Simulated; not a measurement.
## Relaxing gold (omega (AlB2-type))

The calculation used DFT, BLYP, plane waves (420 eV) with PAW, scalar-relativistic. The PAW files were generated under PBE, with cores re-solved for the functional.

k-point mesh 8×8×11, Fermi-Dirac smearing 0.1 eV, no spin polarisation. Cell and atoms relax.

Starting structure:

```yaml
crystal:
  lattice:
    - [4.5761069469, 0.0, 0.0]
    - [-2.2880534735, 3.9630248665, 0.0]
    - [0.0, 0.0, 2.8051535585]
  atoms:
    - { symbol: Au, position: [0.0, 0.0, 0.0] }
    - { symbol: Au, position: [0.3333333333, 0.6666666667, 0.5] }
    - { symbol: Au, position: [0.6666666667, 0.3333333333, 0.5] }
hamiltonian:
  xc: blyp
  pseudopotentials:
    kind: paw
    paw:
      Au: "pseudopotentials/Au.paw"
basis:
  ecutwfc: 420
  fft_grid_basis: typed
kpoints:
  mp_grid: { grid: [8, 8, 11], shift: [0, 0, 0] }
magnetization:
  spin_polarized: false
scf:
  occupations: { method: fermi_dirac, width: 0.1 }
relax:
  max_steps: 60
  f_tol: 0.01
  cell: {}
```

Problem. The pressure at the start is 25.1 GPa. By how much does the volume change?

Solution. From 16.96 to 19.87 Å³ per atom, 17.2 %. The final cell has a = 4.872 Å, c = 2.900 Å (c/a = 0.595).

Problem. How much energy does the relaxation gain?

Solution. 195.0 meV per atom.

Path of the relaxation (the plane waves are chosen anew near the end, which can shift the energy a little):

```csv
step,E − E(final) (meV/atom),V (Å³/atom),P (GPa),max force (eV/Å)
0,194.99,16.957,25.10,0.000
1,6.47,19.389,2.69,0.000
2,2.03,19.722,0.80,0.000
3,0.99,19.892,-0.09,0.000
4,0.95,19.874,0.00,0.000
5,0.00,19.874,0.00,0.000
```

Cost: the BLYP relaxation behind this (3 atoms in its input) took 6 s of wall time on 2 threads of AMD EPYC 9R45 (Zen 5). The host was shared, so the time is rough. The program was a development build.
